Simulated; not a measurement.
Trial structure of YAl5N6, not yet relaxed:

```cif
data_structure
_symmetry_space_group_name_H-M 'P-3m1'
_symmetry_Int_Tables_number 164
_cell_length_a 3.3781
_cell_length_b 3.3781
_cell_length_c 16.5495
_cell_angle_alpha 90.000
_cell_angle_beta 90.000
_cell_angle_gamma 120.000
_cell_volume 163.56
loop_
_atom_site_label
_atom_site_type_symbol
_atom_site_symmetry_multiplicity
_atom_site_Wyckoff_symbol
_atom_site_fract_x
_atom_site_fract_y
_atom_site_fract_z
_atom_site_occupancy
Y1 Y 1 a 0.00000 0.00000 0.00000 1
Al1 Al 2 d 0.66667 0.33333 0.66667 1
Al2 Al 2 d 0.33333 0.66667 0.83333 1
Al3 Al 1 b 0.00000 0.00000 0.50000 1
N1 N 2 c 0.00000 0.00000 0.75000 1
N2 N 2 d 0.66667 0.33333 0.91667 1
N3 N 2 d 0.66667 0.33333 0.41667 1
```

Computed with DFT PBE, scalar-relativistic, plane waves, PAW. Settings: cutoff 420 eV, Γ-centred mesh 6×6×1 on the computed 12-atom cell, Gaussian smearing of 0.10 eV; no spin polarisation.

Energies over the elements count from the elements' standard structures at the same level (N₂ as a molecule), with no fitted energy shifts.

Question: What does a single point on this coarse mesh give?

Answer: The pressure is -35.2 GPa (the mean over three directions, positive in compression), the largest force is 1.88 eV/Å, and the energy is −0.40 eV/atom against the elements. The shortest distance is 2.39 Å.

Question: How much does it gain on relaxing, and where does it end?

Answer: Relaxing gains about 0.71 eV/atom in 15 ionic steps and ends at −1.107 eV/atom on the finer mesh. The symmetry stays P-3m1 (No. 164). The volume per atom shrinks by 30.6 %, from 13.6 to 9.5 Å³. The shortest distance goes from 2.39 Å (Al–N and Y–N) to 2.06 Å (Al–N). Conventional cell: a = 2.990 Å, c = 14.665 Å. Y has 6 N at 2.31 Å, 6 Y at 2.99 Å and 6 Al at 3.16 Å; around Al on a site of symmetry 3m lie 6 N at 2.08 Å; N on its first site is surrounded by 6 Al at 2.08–2.09 Å; 4 more sites not described.

The last run used a 12×12×4 mesh (in the run's order of axes) for its 12-atom cell and Gaussian smearing of 0.02 eV. The relaxation can't lower the symmetry of the start. Symmetry constrained the relaxation, so the result can be a saddle point. Another cell of YAl5N6 relaxed alike, in P31m, lies 232 meV/atom lower, so this cell isn't the stable form at this level.

Wall-clock times with 12 atoms in the input, where recorded: PBE single point, 3 s; PBE cell relaxation (4 runs), 10 to 93 s each. They ran on one thread of Arm Neoverse V1. Launch command: `dft run input.yaml --threads 1 --pin off --max-ram 2560MiB --backend cpu --events-out ev --progress --plain --runs-dir out`. The times give a sense of scale, and aren't a controlled comparison. The hosts were shared, and the program was a development build.
